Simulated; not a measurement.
# Cu started in the widest void in rocksalt MgS, 65 atoms, charge +1

All numbers come from an electronic-structure code (PAW, plane waves, no spin–orbit coupling) at the single k point (¼, ¼, ¼) without its symmetry partners. The atoms were relaxed with PBEsol in a fixed cell; other functionals are single points on those atoms unless said otherwise. The valence top and gap of the host come from its small cell on a dense mesh, with the band extrema sought between the mesh points, lined up by the mean potential, PBEsol gap 2.73 eV, r²SCAN gap 3.49 eV. The charge correction uses an assumed dielectric constant of 10.

Cell: a = 10.364 Å, b = 10.364 Å, c = 10.364 Å, α = 90.00°, β = 90.00°, γ = 90.00°.

Nearest atoms after relaxation, from the placed atom (for vacancies from the middle of the vacant sites): S at 2.27 Å, S at 2.27 Å, S at 2.27 Å, S at 2.27 Å, Mg at 2.53 Å, Mg at 2.53 Å, Mg at 2.53 Å, Mg at 2.54 Å.

Chemical potentials μ are those of reference phases of the elements at zero temperature by the same functional (the usual solids, diamond for C, grey Sn, and the molecules H2, N2, O2, F2, Cl2, Br2 and S8).

```
functional  E(defect) − E(host) − Σ nμ + q·E_VBM (eV)  monopole (eV)  alignment (eV)  formation energy at E_F = VBM (eV)  moment (μB)            wall time, shared host
    PBEsol                                      -0.27           0.20            0.18                                0.11  0 (no spin)  7 s on NVIDIA GB300 (relaxation)
    r²SCAN                                      -0.24           0.20            0.18                                0.14  0 (no spin)             5.7 s on NVIDIA GB300
```

**Question.** How does the monopole term follow by hand for this cubic cell?

**Answer.** q²·α·e²/(4πε₀)/(2εL) with the Madelung constant α = 2.837 and e²/4πε₀ = 14.40 eV·Å: 1 × 2.837 × 14.40 / (2 × 10 × 10.364) = 0.20 eV.

r²SCAN one-electron levels near the gap (the ten most localised at most), from the host's valence top, not corrected for the charge's images:

| level (eV) | spin | filling | atoms sharing it | element of the atom with most weight |
| --- | --- | --- | --- | --- |
| -0.24 | both | 2.00 | 29.0 | spread |
| -0.24 | both | 2.00 | 29.0 | spread |
| -0.23 | both | 2.00 | 9.6 | Cu |
| 0.06 | both | 2.00 | 21.2 | spread |
| 0.06 | both | 2.00 | 21.2 | spread |

All elements are taken at their own reference at once; growth conditions shift these energies, within the limits that competing phases set.

The runs had no spin; a d shell or close levels can favour a state with a moment.

One k point and a cell of this size can leave errors of several tenths of an eV in such numbers.
